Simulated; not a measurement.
**ZrO2 under strain: Zr-91 nuclear quadrupole resonance**

Cell: a measured structure from the Crystallography Open Database (COD), relaxed with PBE at fixed cell and then changed (z compressed by 2 %, ions relaxed).

```xyz
12
Lattice="5.1420 0.0000 0.0000 0.0000 5.2087 0.0000 -0.8464 0.0000 5.1372" Properties=species:S:1:pos:R:3 pbc="T T T"
Zr    1.2438    0.2122    1.0750
Zr    3.4750    2.8166    1.4936
Zr    3.0518    4.9965    4.0622
Zr    0.8206    2.3921    3.6436
O     0.1312    1.8484    1.6648
O     4.5876    4.4527    0.9038
O     4.1644    3.3603    3.4724
O    -0.2920    0.7560    4.2334
O     1.8903    3.9533    2.4860
O     2.8286    1.3489    0.0825
O     2.4053    1.2554    2.6511
O     1.4670    3.8597    5.0546
```

Atoms are numbered from 1 in the order listed; like atoms form one site, named after its first atom.

Method: Kohn–Sham DFT, PBE, plane waves and PAW, scalar-relativistic, 420 eV cutoff, Γ-centred 6×6×6 k-points, Fermi–Dirac smearing 0.02 eV.

Zr-91: I = 5/2, Q = -176.0 mb (year-2017 value). Static lattice, zero field.

Problem. Predict the zero-field Zr-91 lines of each site.

Solution. For I = 5/2 and η = 0 the lines are 3|C_Q|/20 and twice that; η pulls their ratio below 2.

```json
{"site": "Zr", "atoms": "1, 2, 3, 4", "V_zz (10²¹ V/m²)": "6.63", "C_Q (MHz)": "-28.2", "η": "0.05", "line frequencies (MHz)": "4.24, 8.46"}
```

Without spin–orbit coupling (the program notes it for Zr) the gradients can shift by some per cent, and by up to a factor of two, as the program warns. At this changed cell the PBE pressure is 8 GPa.

Time and hardware: the run behind this (12 atoms in its input) took 37 s of wall time on 4 threads of Arm Neoverse V2, with a peak memory of 0.91 GiB. Command: `dft run input.yaml --threads 4 --pin off --max-ram 8192MiB --backend cpu --events-out ev --progress --plain --runs-dir out`. The host was shared, so the time is rough. The program was a development build.
